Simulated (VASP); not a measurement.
# Si48H19N in VASP: further runs

One slab, Si48H19N, is run at these levels: PBE+D3(BJ), PBE, RPBE, RPBE+D3(BJ); tasks: relaxation of the atoms, single point.

Everything below comes from runs of VASP 6.6.1. Logs are shortened: lines on timing, memory, paths and dates and some standing lists are left out, and cuts for length are marked.

## 1. Starting point

The cell holds a slab with vacuum, 68 atoms: a = 10.862 Å, b = 10.862 Å, c = 23.428 Å, α = 90.00°, β = 90.00°, γ = 90.00°.

The cell was built by a generator and needn't be a form met in nature.

## 2. Relaxation of the atoms, PBE+D3(BJ)

File INCAR:

```
PREC     = Accurate       # precision mode
ENCUT    = 400            # plane-wave cutoff, eV
EDIFF    = 1E-7           # SCF threshold, eV
ISMEAR   = 0              # smearing method
SIGMA    = 0.05           # smearing width, eV
LREAL    = Auto         
LASPH    = T              # aspherical terms in the spheres
NELM     = 60             # most SCF steps
ALGO     = Normal         # electronic algorithm
ISIF     = 2              # what is computed and relaxed
LWAVE    = F              # write WAVECAR
LCHARG   = F              # write CHGCAR
GGA      = PE             # functional
IVDW     = 12             # dispersion correction
IBRION   = 2              # ionic algorithm
NSW      = 120            # ionic steps
EDIFFG   = -0.03          # ionic threshold
ISYM     = 0            
NCORE    = 4
```

File KPOINTS:

```
regular mesh
0
Gamma
  1 1 1
```

File POSCAR:

```
Si48H19N
1.0
    7.6805938572      7.6805938572      0.0000000000
   -7.6805938572      7.6805938572      0.0000000000
    0.0000000000      0.0000000000     23.4276500000
Si H N
48 19 1
Selective dynamics
Direct
    0.7005149941      0.2994850059      0.4169282877  T T T
    0.7994850059      0.7005149941      0.4169282877  T T T
    0.0494850059      0.9505149941      0.4451001274  T T T
    0.2994850059      0.2005149941      0.4169282877  T T T
    0.9505149941      0.5494850059      0.4451001274  T T T
    0.2005149941      0.7994850059      0.4169282877  T T T
    0.4505149941      0.0494850059      0.4451001274  T T T
    0.5494850059      0.4505149941      0.4451001274  T T T
    0.8750000000      0.3750000000      0.3773276449  T T T
    0.8750000000      0.8750000000      0.3773276449  T T T
    0.1250000000      0.1250000000      0.3773276449  T T T
    0.3750000000      0.3750000000      0.3773276449  T T T
    0.1250000000      0.6250000000      0.3773276449  T T T
    0.3750000000      0.8750000000      0.3773276449  T T T
    0.6250000000      0.1250000000      0.3773276449  T T T
    0.6250000000      0.6250000000      0.3773276449  T T T
    0.0000000000      0.2500000000      0.3193726217  T T T
    0.0000000000      0.7500000000      0.3193726217  T T T
    0.2500000000      0.0000000000      0.3193726217  T T T
    0.5000000000      0.2500000000      0.3193726217  T T T
    0.2500000000      0.5000000000      0.3193726217  T T T
    0.5000000000      0.7500000000      0.3193726217  T T T
    0.7500000000      0.0000000000      0.3193726217  T T T
    0.7500000000      0.5000000000      0.3193726217  T T T
    0.8750000000      0.1250000000      0.2614175984  T T T
    0.8750000000      0.6250000000      0.2614175984  T T T
    0.1250000000      0.8750000000      0.2614175984  T T T
    0.3750000000      0.1250000000      0.2614175984  T T T
    0.1250000000      0.3750000000      0.2614175984  T T T
    0.3750000000      0.6250000000      0.2614175984  T T T
    0.6250000000      0.8750000000      0.2614175984  T T T
    0.6250000000      0.3750000000      0.2614175984  T T T
    0.7500000000      0.2500000000      0.2034625752  T T T
    0.7500000000      0.7500000000      0.2034625752  T T T
    0.0000000000      0.0000000000      0.2034625752  T T T
    0.2500000000      0.2500000000      0.2034625752  T T T
    0.0000000000      0.5000000000      0.2034625752  T T T
    0.2500000000      0.7500000000      0.2034625752  T T T
    0.5000000000      0.0000000000      0.2034625752  T T T
    0.5000000000      0.5000000000      0.2034625752  T T T
    0.8750000000      0.3750000000      0.1455075520  F F F
    0.8750000000      0.8750000000      0.1455075520  F F F
    0.1250000000      0.1250000000      0.1455075520  F F F
    0.3750000000      0.3750000000      0.1455075520  F F F
    0.1250000000      0.6250000000      0.1455075520  F F F
    0.3750000000      0.8750000000      0.1455075520  F F F
    0.6250000000      0.1250000000      0.1455075520  F F F
    0.6250000000      0.6250000000      0.1455075520  F F F
    0.9516281893      0.2983718107      0.1067115140  F F F
    0.7983718107      0.4516281893      0.1067115140  F F F
    0.9516281893      0.7983718107      0.1067115140  F F F
    0.7983718107      0.9516281893      0.1067115140  F F F
    0.2016281893      0.0483718107      0.1067115140  F F F
    0.0483718107      0.2016281893      0.1067115140  F F F
    0.4516281893      0.2983718107      0.1067115140  F F F
    0.2983718107      0.4516281893      0.1067115140  F F F
    0.2016281893      0.5483718107      0.1067115140  F F F
    0.0483718107      0.7016281893      0.1067115140  F F F
    0.4516281893      0.7983718107      0.1067115140  F F F
    0.2983718107      0.9516281893      0.1067115140  F F F
    0.7016281893      0.0483718107      0.1067115140  F F F
    0.5483718107      0.2016281893      0.1067115140  F F F
    0.7016281893      0.5483718107      0.1067115140  F F F
    0.5483718107      0.7016281893      0.1067115140  F F F
    0.3030151304      0.6788128877      0.4992341964  T T T
    0.1712123183      0.7326140666      0.5218907495  T T T
    0.2912201496      0.8231254380      0.5182901295  T T T
    0.2468183091      0.7531816909      0.4984677724  T T T
```

Potentials or basis: VASP PAW PBE potentials, release 64 (Si, H, N).

On the command line:

```sh
$ cat potpaw_PBE.64/Si/POTCAR potpaw_PBE.64/H/POTCAR potpaw_PBE.64/N/POTCAR > POTCAR
$ mpirun -np 8 vasp_gam > vasp.out
```

OUTCAR:

```text
PREC = Accurate
   ENCUT = 400
   EDIFF = 1E-7
   ISMEAR = 0
   LREAL = Auto
   LASPH = T
   NELM = 60
   ISIF = 2
   GGA = PE
   IVDW = 12
   IBRION = 2
   NSW = 120
   EDIFFG = -0.03
   ISYM = 0
 IVDW          = 12

 ion  position               nearest neighbor table
   1  0.701  0.299  0.417-   9 2.26  15 2.26   8 2.41
   2  0.799  0.701  0.417-  10 2.26  16 2.26   5 2.41
   3  0.049  0.951  0.445-   6 2.41  10 2.60  11 2.60
   4  0.299  0.201  0.417-  11 2.26  12 2.26   7 2.41
   5  0.951  0.549  0.445-   2 2.41   9 2.60  13 2.60
   6  0.201  0.799  0.417-  68 2.04  14 2.26  13 2.26   3 2.41
   7  0.451  0.049  0.445-   4 2.41  14 2.60  15 2.60
   8  0.549  0.451  0.445-   1 2.41  12 2.60  16 2.60
   9  0.875  0.375  0.377-   1 2.26  17 2.35  24 2.35   5 2.60
  10  0.875  0.875  0.377-   2 2.26  18 2.35  23 2.35   3 2.60
  11  0.125  0.125  0.377-   4 2.26  17 2.35  19 2.35   3 2.60
  12  0.375  0.375  0.377-   4 2.26  20 2.35  21 2.35   8 2.60
  13  0.125  0.625  0.377-   6 2.26  18 2.35  21 2.35   5 2.60
  14  0.375  0.875  0.377-   6 2.26  19 2.35  22 2.35   7 2.60
[... 51 lines left out ...]
  66  0.171  0.733  0.522-  68 1.01
  67  0.291  0.823  0.518-  68 1.01
  68  0.247  0.753  0.498-  65 1.01  67 1.01  66 1.01   6 2.04

IMPORTANT INFORMATION: All symmetrisations will be switched off!
NOSYMM: (Re-)initialisation of all symmetry stuff for point group C_1.

----------------------------------------------------------------------------------------

                                     Primitive cell

  volume of cell :    2764.0655

  direct lattice vectors                    reciprocal lattice vectors
     7.680593857  7.680593857  0.000000000     0.065099133  0.065099133  0.000000000
    -7.680593857  7.680593857  0.000000000    -0.065099133  0.065099133  0.000000000
     0.000000000  0.000000000 23.427650000     0.000000000  0.000000000  0.042684606

  length of vectors
    10.862000000 10.862000000 23.427650000     0.092064077  0.092064077  0.042684606

  position of ions in fractional coordinates (direct lattice)
     0.700514994  0.299485006  0.416928288
     0.799485006  0.700514994  0.416928288
     0.049485006  0.950514994  0.445100127
     0.299485006  0.200514994  0.416928288
     0.950514994  0.549485006  0.445100127
     0.200514994  0.799485006  0.416928288
[... 60 lines left out ...]
     0.291220150  0.823125438  0.518290130
     0.246818309  0.753181691  0.498467772

  ion indices of the primitive-cell ions
   primitive index   ion index
                 1           1
                 2           2
                 3           3
                 4           4
                 5           5
                 6           6
[... 60 lines left out ...]
                67          67
                68          68

----------------------------------------------------------------------------------------

 KPOINTS: regular mesh

Automatic generation of k-mesh.
 Grid dimensions read from file:
 generate k-points for:    1    1    1

 Generating k-lattice:

  Cartesian coordinates                     Fractional coordinates (reciprocal lattice)
     0.065099133  0.065099133  0.000000000     1.000000000  0.000000000  0.000000000
    -0.065099133  0.065099133  0.000000000     0.000000000  1.000000000  0.000000000
     0.000000000  0.000000000  0.042684606     0.000000000  0.000000000  1.000000000

  Length of vectors
     0.092064077  0.092064077  0.042684606

  Shift w.r.t. Gamma in fractional coordinates (k-lattice)
     0.000000000  0.000000000  0.000000000

 Subroutine IBZKPT returns following result:
 ===========================================

 Found      1 irreducible k-points:

 Following reciprocal coordinates:
            Coordinates               Weight
  0.000000  0.000000  0.000000      1.000000
   k-points           NKPTS =      1   k-points in BZ     NKDIM =      1   number of bands    NBANDS=    144
   number of dos      NEDOS =    301   number of ions     NIONS =     68
   total plane-waves  NPLWV = 829440
   dimension x,y,z NGX =    72 NGY =   72 NGZ =  160
   dimension x,y,z NGXF=   144 NGYF=  144 NGZF=  320
   ions per type =              48  19   1
   NGX,Y,Z   is equivalent  to a cutoff of  11.02, 11.02, 11.35 a.u.
   NGXF,Y,Z  is equivalent  to a cutoff of  22.04, 22.04, 22.71 a.u.
 SYSTEM =  unknown system
   PREC   = accura    normal or accurate (medium, high low for compatibility)
   ISTART =      0    job   : 0-new  1-cont  2-samecut
   ICHARG =      2    charge: 1-file 2-atom 10-const
   ISPIN  =      1    spin polarized calculation?
   LNONCOLLINEAR =      F non collinear calculations
   LSORBIT =      F    spin-orbit coupling
   LASPH  =      T    aspherical Exc in radial PAW
   ENCUT  =  400.0 eV  29.40 Ry    5.42 a.u.  17.71 17.71 38.20*2*pi/ulx,y,z
   NELM   =     60;   NELMIN=  2; NELMDL= -5     # of ELM steps
   EDIFF  = 0.1E-06   stopping-criterion for ELM
   LREAL  =      T    real-space projection
   EDIFFG = -.3E-01   stopping-criterion for IOM
   NSW    =    120    number of steps for IOM
   IBRION =      2    ionic relax: 0-MD 1-quasi-New 2-CG
   NFREE  =      1    steps in history (QN), initial steepest desc. (CG)
   ISIF   =      2    stress and relaxation
   ISYM   =      0    0-nonsym 1-usesym 2-fastsym
   POTIM  = 0.5000    time-step for ionic-motion
   TEBEG  =    0.0;   TEEND  =   0.0 temperature during run
   PSTRESS=    0.0 pullay stress
   NELECT =     216.0000    total number of electrons
   NUPDOWN=      -1.0000    fix difference up-down
   EMIN   =  10.00;   EMAX   =-10.00  energy-range for DOS
   EFERMI =   0.00;   METHOD = LEGACY
   ISMEAR =     0;   SIGMA  =   0.05  broadening in eV -4-tet -1-fermi 0-gaus
   EFERMI_NEDOS =   21; number of points for ismear=-14 and -15
   IALGO  =     38    algorithm
   IMIX   =      4    mixing-type and parameters
     AMIX     =   0.40;   BMIX     =  1.00
     AMIX_MAG =   1.60;   BMIX_MAG =  1.00
  volume/ion in A,a.u.               =      40.65       274.31
  Fermi-wavevector in a.u.,A,eV,Ry     =   0.699912  1.322641  6.665175  0.489877
  Thomas-Fermi vector in A             =   1.783921
   LORBIT       =      0    0 simple, 1 ext, 2 COOP (PROOUT), +10 PAW based schemes
   GGA     = PE    functional components
   LHFCALC =     F    Hartree Fock is set to
   AEXX    =    0.0000 exact exchange contribution
   IVDW    =    12    specifies the selected vdW correction
   LEPSILON=     F    determine dielectric tensor
   LRPA    =     F    only Hartree local field effects (RPA)
 conjugate gradient relaxation of ions
 non-spin polarized calculation
 Gauss-broadening in eV      SIGMA  =   0.05
  energy-cutoff  :      400.00
  volume of cell :     2764.07
 maximum number of plane-waves:     25105
 NGX is ok and might be reduce to    70
   NGX = 35   NGY = 35   NGZ = 77

--------------------------------------- Ionic step        1  -------------------------------------------

 number of electron     215.9999946 magnetization

 Free energy of the ion-electron system (eV)
  ---------------------------------------------------
  ext. energy  EPLUGINS =         0.00000000
  ---------------------------------------------------
  free energy    TOTEN  =      -318.40912706 eV

  energy without entropy =     -318.40256242  energy(sigma->0) =     -318.40584474

------------------------ aborting loop because EDIFF is reached ----------------------------------------

 Edisp (eV)  -12.78659

 E8    (eV) :    -5.3186
[... 303 lines left out ...]
  FREE ENERGIE OF THE ION-ELECTRON SYSTEM (eV)
  ---------------------------------------------------
  free  energy   TOTEN  =      -332.4043555023 eV

  energy  without entropy=     -332.4042885300  energy(sigma->0) =     -332.40432202

[... ionic steps 4 to 74 ...]

--------------------------------------- Ionic step       75  -------------------------------------------

 number of electron     215.9999961 magnetization

------------------------ aborting loop because EDIFF is reached ----------------------------------------
[... 207 lines left out ...]
--------------------------------------- Ionic step       77  -------------------------------------------

 number of electron     215.9999961 magnetization

 Free energy of the ion-electron system (eV)
  ---------------------------------------------------
  ext. energy  EPLUGINS =         0.00000000
  ---------------------------------------------------
  free energy    TOTEN  =      -320.50356341 eV

  energy without entropy =     -320.50356341  energy(sigma->0) =     -320.50356341

 E-fermi :  -0.7391     XC(G=0):  -4.1815

 val. band max:       -0.9687209740   @ k =   0.0000   0.0000   0.0000
 cond. band min:      -0.5055656575   @ k =   0.0000   0.0000   0.0000
 fundamental gap:      0.4631553165
 Fermi energy:        -0.7391269183

 k-point     1 :       0.0000    0.0000    0.0000
  band No.  band energies     occupation
      1     -20.6990      2.00000
      2     -12.4247      2.00000
      3     -11.5773      2.00000
      4     -11.5733      2.00000
      5     -11.5403      2.00000
      6     -11.1428      2.00000
[... 112 lines left out ...]
    119       1.2060      0.00000
    120       1.2276      0.00000
 [bands above 120 left out]

------------------------ aborting loop because EDIFF is reached ----------------------------------------

 Edisp (eV)  -12.77737

 E8    (eV) :    -5.3141
[... 91 lines left out ...]
  FREE ENERGIE OF THE ION-ELECTRON SYSTEM (eV)
  ---------------------------------------------------
  free  energy   TOTEN  =      -333.2809320675 eV

  energy  without entropy=     -333.2809320675  energy(sigma->0) =     -333.28093207

 reached required accuracy - stopping structural energy minimisation
```

Run time: 69 min. Hardware: 8 MPI ranks of Intel Xeon Platinum 8488C (Sapphire Rapids), shared host; peak memory 0.39 GiB.

Results:

```
Free energy                : -333.2809 eV
Energy gained by relaxing  : 30.7 meV/atom
Ionic steps                : 77
Band gap on the k mesh     : 0.46 eV, direct
Dispersion energy per atom : -0.188 eV
```

The path:
```
step  energy change (eV)  largest force (eV/Å)  pressure (GPa)
   1              0.0000                1.4359            0.14
   3             -1.2086                3.1633           -0.16
   5             -1.5863                0.5553           -0.04
   7             -1.7608                1.7923            0.07
   9             -1.8364                1.0023            0.08
  11             -1.9087                0.9878            0.07
  13             -2.0042                0.3337            0.15
  15             -2.0292                0.8563            0.15
  17             -2.0445                0.3228            0.15
  19             -2.0545                0.3286            0.16
  21             -2.0590                0.3333            0.16
  23             -2.0636                0.3378            0.15
  25             -2.0662                0.3386            0.16
  27             -2.0684                0.3393            0.17
  29             -2.0712                0.3390            0.18
  31             -2.0714                0.3389            0.19
  33             -2.0728                0.3380            0.19
  35             -2.0729                0.3377            0.20
  37             -2.0752                0.3342            0.21
  39             -2.0769                0.3285            0.24
  41             -2.0776                0.3277            0.24
  43             -2.0783                0.3276            0.24
  45             -2.0784                0.3277            0.25
  47             -2.0791                0.3293            0.25
  49             -2.0794                0.3301            0.25
  51             -2.0803                0.3322            0.26
  53             -2.0807                0.3330            0.26
  55             -2.0813                0.3347            0.27
  57             -2.0819                0.3347            0.27
  59             -2.0822                0.3362            0.29
  61             -2.0828                0.3358            0.28
  63             -2.0829                0.3364            0.29
  65             -2.0834                0.3365            0.29
  67             -2.0835                0.3374            0.29
  69             -2.0838                0.3376            0.29
  71             -2.0842                0.3400            0.30
  73             -2.0846                0.3414            0.30
  75             -2.0846                0.3423            0.30
  77             -2.0852                0.3446            0.30
```

Final structure:
```
CELL_PARAMETERS angstrom
7.68059 7.68059 0.00000
-7.68059 7.68059 0.00000
0.00000 0.00000 23.42765
ATOMIC_POSITIONS crystal
Si 0.68518 0.31404 0.41006
Si 0.81439 0.68798 0.40847
Si 0.04047 0.95949 0.44193
Si 0.31175 0.18524 0.40853
Si 0.96043 0.54263 0.43833
Si 0.19393 0.80580 0.41795
Si 0.45649 0.03836 0.43853
Si 0.53876 0.46096 0.43806
Si 0.87472 0.38966 0.37746
Si 0.89035 0.87678 0.37809
Si 0.12297 0.10961 0.37802
Si 0.38811 0.37476 0.37618
Si 0.11105 0.62776 0.37559
Si 0.37156 0.88860 0.37518
Si 0.60973 0.12429 0.37778
Si 0.62485 0.61168 0.37614
Si 0.99941 0.24974 0.32498
Si 0.99986 0.75032 0.31188
Si 0.24948 0.00039 0.31168
Si 0.50003 0.24965 0.31176
Si 0.24917 0.50036 0.32417
Si 0.49941 0.75059 0.32407
Si 0.75003 0.00028 0.32508
Si 0.74999 0.50001 0.31166
Si 0.87270 0.12701 0.26491
Si 0.87636 0.62464 0.25615
Si 0.12307 0.87684 0.25593
Si 0.37540 0.12370 0.25605
Si 0.12593 0.37277 0.26475
Si 0.37309 0.62667 0.26439
Si 0.62714 0.87388 0.26474
Si 0.62413 0.37568 0.25599
Si 0.75151 0.24844 0.20212
Si 0.74851 0.75159 0.20230
Si 0.99554 0.00437 0.20259
Si 0.24838 0.25158 0.20228
Si 0.00363 0.49644 0.20278
Si 0.25099 0.74899 0.20230
Si 0.50359 0.99631 0.20276
Si 0.49628 0.50363 0.20271
Si 0.87500 0.37500 0.14551
Si 0.87500 0.87500 0.14551
Si 0.12500 0.12500 0.14551
Si 0.37500 0.37500 0.14551
Si 0.12500 0.62500 0.14551
Si 0.37500 0.87500 0.14551
Si 0.62500 0.12500 0.14551
Si 0.62500 0.62500 0.14551
H 0.95163 0.29837 0.10671
H 0.79837 0.45163 0.10671
H 0.95163 0.79837 0.10671
H 0.79837 0.95163 0.10671
H 0.20163 0.04837 0.10671
H 0.04837 0.20163 0.10671
H 0.45163 0.29837 0.10671
H 0.29837 0.45163 0.10671
H 0.20163 0.54837 0.10671
H 0.04837 0.70163 0.10671
H 0.45163 0.79837 0.10671
H 0.29837 0.95163 0.10671
H 0.70163 0.04837 0.10671
H 0.54837 0.20163 0.10671
H 0.70163 0.54837 0.10671
H 0.54837 0.70163 0.10671
H 0.31250 0.67920 0.49090
H 0.17796 0.72450 0.51828
H 0.29540 0.82367 0.51385
N 0.25156 0.75168 0.49367
```

Caveat: the cutoff is under 1.25 times the usual one of these potentials, so pressure, stress and relaxed cells hold a basis-set (Pulay) error.

[end of part 1 of 2]
